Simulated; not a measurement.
**A sheet of BiBH2 under strain**

A free-standing layer, 4 atoms in a cell of 3.898 × 3.898 Å at 120° (chair type), 3.66 Å between its outer nuclei, built from a prototype, its stability not tested in these runs. The program: PBE+D3(BJ), PAW, 420 eV, 9×9×1 mesh. It is strained by x per cent equally along both axes, atoms relaxed; y is the tensile stress along x per length. The small cell can't ripple, as a free sheet would under compression.

```
x (%) y (N/m)
 -4.0    -3.42
 -2.0    -1.55
  0.0     0.00
  2.0     1.25
  4.0     2.25
  7.0        ?
```

**Question.** Fit y = c1 x + c2 x² to the other rows, give the stiffness, and predict the missing row.

**Answer.** Least squares on the rows shown. y = 0.7070 x − 0.03662 x². The stiffness C11 + C12 is 100 c1 = 71 N/m. At x = 7.0 the fit asked for gives 3.15 N/m. The run gave 3.37 N/m, so the fit is 0.22 N/m too low, 3.2 % of the span of the series, against an rms of 0.01 N/m on the fitted rows. The row lies outside the fitted range. With a term in x³ added, a fit to the same known rows predicts 3.34 N/m, so most of the miss is curvature that the known rows already hold.

Spin–orbit coupling is left out, which can shift energies with elements as heavy as these.

Wall-clock times with 4 atoms in the input, where recorded: PBE+D3(BJ) cell relaxation, 38 s; PBE+D3(BJ) relaxation (5 runs), 33 to 62 s each. They ran on one thread (processor not recorded). This isn't a like-for-like benchmark. The program was a development build.
